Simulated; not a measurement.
This AlIn₇ structure is the end of a relaxation. The cell was found from a proposed guess, not taken from experiment.

Method: DFT PBE, scalar-relativistic, plane waves, PAW. Cutoff 420 eV, Γ-centred mesh, Gaussian smearing, no spin polarisation.

```xyz
8
Lattice="3.2346 0.0000 0.0000 0.0000 3.2346 0.0000 0.0000 0.0000 20.0948" Properties=species:S:1:pos:R:3 pbc="T T T"
Al    0.0000    0.0000    0.0000
In    1.6173    1.6173    7.4403
In    0.0000    0.0000   10.0474
In    1.6173    1.6173   12.6545
In    1.6173    1.6173   17.9343
In    0.0000    0.0000   15.2900
In    1.6173    1.6173    2.1605
In    0.0000    0.0000    4.8049
```

Formation energies are uncorrected and refer to the elements' standard structures at the same level.

**Question.** Find its symmetry and describe it.

**Answer.** P4/mmm (No. 123), with Al and In ordered on fcc sites. Conventional cell: a = 3.235 Å, c = 20.095 Å. Al is surrounded by 8 In at 3.15 Å and 4 Al at 3.23 Å; In on a site of symmetry 4mm has 4 In at 3.23 Å and 8 In at 3.47–3.49 Å; In on a site of symmetry 4/mmm is surrounded by 4 In at 3.23 Å and 8 In at 3.47 Å; In on a second site of symmetry 4mm is surrounded by 4 Al at 3.15 Å, 4 In at 3.23 Å and 4 In at 3.50 Å; 1 more site not described.

**Question.** What is its formation energy per atom?

**Answer.** +0.05 eV/atom. It can't be a ground state, since the elements alone are lower.

**Question.** Is it a metal?

**Answer.** Yes, bands cross the Fermi level on the 10×10×2 mesh.

The last run used a 10×10×2 mesh (in the run's order of axes) for its 8-atom cell and Gaussian smearing of 0.10 eV. Symmetry constrained the relaxation, so the result can be a saddle point. Another cell of the same search, in P4/nmm, lies 19 meV/atom lower, so this cell isn't the stable form at this level.

Cost: 3 of the runs behind this (PBE cell relaxation; inputs of 8 to 16 atoms) needed 2.2 to 20 min of wall time each, on one thread of AMD EPYC (Zen 3). Launch command: `dft run input.yaml --threads 1 --pin off --max-ram 2560MiB --backend cpu --events-out ev --progress --plain --runs-dir out`. The hosts were shared, so the times are rough. The program was a development build.
